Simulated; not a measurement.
Theory: DFT PBE, scalar-relativistic, plane waves, PAW. All cells share a 420 eV cutoff and Γ-centred k meshes spaced at most about 0.3 Å⁻¹ (about 0.25 or finer for metals, 2π included). No spin polarisation in the final relaxations.

All energies are static (0 K, no zero-point motion). All come from trial cells, and lower structures may exist.

Question: Order these relaxed structures of Sn₃GeSe by energy, lowest first, with the energy over the lowest of them.
A.

```
CELL_PARAMETERS angstrom
5.40729 0.00000 0.00000
0.00000 5.40729 0.00000
0.00000 0.00000 5.40729
ATOMIC_POSITIONS crystal
Sn 0.50000 0.00000 0.00000
Sn 0.00000 0.50000 0.00000
Sn 0.00000 0.00000 0.50000
Ge 0.00000 0.00000 0.00000
Se 0.50000 0.50000 0.50000
```

B.

```
CELL_PARAMETERS angstrom
4.65189 0.00000 0.00000
0.00000 4.65189 0.00000
0.00000 0.00000 6.97696
ATOMIC_POSITIONS crystal
Sn 0.00000 0.00000 0.96954
Sn 0.50000 0.00000 0.63678
Sn 0.00000 0.50000 0.63678
Ge 0.50000 0.50000 0.40354
Se 0.50000 0.50000 0.05906
```

C.

```
CELL_PARAMETERS angstrom
3.27500 1.89082 4.61677
-3.27500 1.89082 4.61677
0.00000 -3.78164 4.61677
ATOMIC_POSITIONS crystal
Sn 0.48871 0.95592 0.48871
Sn 0.48871 0.48871 0.95592
Sn 0.95592 0.48871 0.48871
Ge 0.17183 0.17183 0.17183
Se 0.45686 0.45686 0.45686
```

D.

```
CELL_PARAMETERS angstrom
4.71378 0.00000 0.00000
-2.35689 4.08225 0.00000
0.00000 0.00000 16.95369
ATOMIC_POSITIONS crystal
Sn 0.66667 0.33333 0.58149
Sn 0.00000 0.00000 0.75000
Sn 0.66667 0.33333 0.91851
Sn 0.00000 0.00000 0.25000
Sn 0.33333 0.66667 0.41851
Sn 0.33333 0.66667 0.08149
Ge 0.66667 0.33333 0.75000
Ge 0.33333 0.66667 0.25000
Se 0.00000 0.00000 0.50000
Se 0.00000 0.00000 0.00000
```

Answer: B (0 meV/atom), D (100 meV/atom), C (116 meV/atom), A (406 meV/atom). Forms: B P4mm; D P6_3/mmc; C R3m; A antiperovskite type, Pm-3m. Counting Ge or Se atoms around Sn (for each partner element, those within 1.25 times its shortest distance or 1.15 times the sum of covalent radii, where it is the nearest in units of that sum or under 1.3; the shortest distance is added where it is long for a bond; a slash parts the counts of unlike sites): B has Sn 2/4 from 3.3 Å; D has Sn 3/4; C has Sn 3; A has Sn 2. Even the lowest lies +0.08 eV/atom against the elements.

Cells relaxed within their symmetry can be saddle points. Some structure types and database cells were kept out of the candidates from the start, so a known form may be missing.

Run times: 4 of the runs behind this (PBE cell relaxation; inputs of 5 to 10 atoms) needed 27 s to 5.7 min of wall time each, on one thread of Intel Xeon 6975P-C (Granite Rapids). Launch command: `dft run input.yaml --threads 1 --pin off --max-ram 2560MiB --backend cpu --events-out ev --progress --plain --runs-dir out`. The hosts were shared, and the program was a development build.
